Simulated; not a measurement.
input.yaml

```yaml
crystal:
  lattice:
    - [3.2341853297, 0.0, 0.0]
    - [-1.6170926648, 2.800886656, 0.0]
    - [0.0, 0.0, 3.1980375448]
  atoms:
    - { symbol: P, position: [0.3333333333, 0.6666666667, 0.25] }
    - { symbol: P, position: [0.6666666667, 0.3333333333, 0.75] }
hamiltonian:
  xc: pbesol
  pseudopotentials:
    kind: paw
    paw:
      P: "pseudopotentials/P.paw"
basis:
  ecutwfc: 420
  fft_grid_basis: typed
kpoints:
  mp_grid: { grid: [18, 18, 16], shift: [0, 0, 0] }
magnetization:
  spin_polarized: false
scf:
  occupations: { method: fermi_dirac, width: 0.1 }
```

and its output:

```
Warning: the record states the generating functional pbe (its physics header spells it `PBE`), which answers neither for hamiltonian.xc's functional nor for the pbesol family's — results may be inconsistent (PPs are generated against a specific XC)
Engine: dft, x86_64-unknown-linux-gnu
Pseudopotentials: kind: paw
Pseudopotential: P, paw, valence charge 5, recommended cutoff 420 eV (normal) 
Functional definition: PBEsol
  exchange = pbesol_x
  correlation = pbesol_c
Crystal: 2 atoms, lattice volume = 28.970 Å³
Basis set: ecut = 420 eV, 575 PW (Γ)
Bands: 9, of which v1, the nominal top of the filled ones, is band 5 counted from 1 (4 counted from 0)
Symmetry: 24 space group operations
Space group: P63/mmc (ITA 194), of the structure as read, at distance tolerance 3.1e-5 Å
k-points: 333 of 5184
Non-local potential: P, projectors of the file, l = 0: 2, l = 1: 2, l = 2: 2
PAW form: soft (Blöchl's): semilocal exchange-correlation on the pseudo side does not see the compensation charge
PAW frozen core: P, regenerated for the run's functional, and the local potential with it (the file was generated under x = pbe(κ = 0.804, μ = 0.2195149727645171), c = pbe(β = 0.06672455060314922))
PAW one-centre angular grid: P, 110 points (default); XC on 64 Gauss nodes
Initial density: superposition of atomic densities (neutral atoms: chi_scale 0, normalization atom), corrected by the library's trained network
Initial wavefunctions: pseudopotential atomic-orbital guess
Functional: x = pbesol(κ = 0.804, μ = 0.12345679012345678), c = pbesol(β = 0.046)
SCF iter   1: F=—  HF=-1479.540607 eV  |F-HF|=—  |Δ(HF+E_count)|=         —  Δρ=3.99e-3  dr2=2.07e-3  ethr=1.77e-3  ⟨swp⟩=5.5  Hψ=23544  notcnv=0
SCF iter   2: F=—  HF=-1479.540881 eV  |F-HF|=—  |Δ(HF+E_count)|=   2.74e-4  Δρ=2.29e-3  dr2=7.10e-4  ethr=2.07e-5  ⟨swp⟩=1.8  Hψ=6178  notcnv=0
SCF iter   3: F=—  HF=-1479.541073 eV  |F-HF|=—  |Δ(HF+E_count)|=   1.91e-4  Δρ=1.15e-4  dr2=4.82e-6  ethr=7.10e-6  ⟨swp⟩=2.2  Hψ=4702  notcnv=0
SCF iter   4: F=—  HF=-1479.541070 eV  |F-HF|=—  |Δ(HF+E_count)|=   2.40e-6  Δρ=3.24e-5  dr2=2.52e-7  ethr=4.82e-8  ⟨swp⟩=2.7  Hψ=4817  notcnv=0
iter 5 did not close the SCF: its close was put off for the readings that it lacked (scf_convergence_deferred on its scf_iter line)
SCF iter   5: F=-1479.541070 eV  HF=-1479.541070 eV  |F-HF|=1.14e-8  |Δ(HF+E_count)|=   6.16e-8  Δρ=9.26e-6  dr2=2.24e-8  ethr=2.52e-9  ⟨swp⟩=1.4  Hψ=3450  notcnv=0
SCF iter   6: F=-1479.541070 eV  HF=-1479.541070 eV  |F-HF|=7.91e-11  |Δ(HF+E_count)|=   8.67e-9  Δρ=7.51e-7  dr2=1.53e-10  ethr=2.24e-10  ⟨swp⟩=1.0  Hψ=8938  notcnv=0
SCF 1 converged in 6 iterations: F = -1479.541070 eV  dr2 = 1.53e-10
SCF converged after 6 iterations
Free energy (F): -1479.541070 eV
Harris-Foulkes:  -1479.541070 eV  (|F-HF|=7.91e-11)
Internal energy: -1479.514504 eV  (E = F + TS)
E sigma→0 (E₀):  -1479.527787 eV
Entropy (-TS):   -0.026566 eV (-13.283 meV/atom)
Fermi energy:    11.153372 eV
--- Per-component energies (eV) ---
  E_band       = 43.517250
  E_kinetic    = 142.648083
  E_local      = -50.959221  (includes V_loc(G=0)·N_el)
  E_nonlocal   = 67.212469
  E_hartree    = 11.498803
  E_xc         = -123.360013
  E_vxc        = -123.274954  (∫ρ·V_xc dr)
  E_paw        = -1107.991774  (= ΣΔE_a)
  E_vpaw       = -15.106688  (= ΣTr[D̂ρ^β])
  E_aug_tail   = 0.000006  (compensation charges beyond the density's cutoff)
  E_ewald      = -418.655048
  E_core_change = 0.092192  (= ΣΔE_core)
  E_smearing   = -0.026566  (= −TS)
  E_closure    = 0.000000  (closes the sum)
  Σ components = -1479.541070   (vs F -1479.541070, Δ=0.00e0)
```

Cost: the run behind this (2 atoms in its input) took 1.5 s on 2 threads of Intel Xeon 6975P-C (Granite Rapids). The host was shared, and the program was a development build.
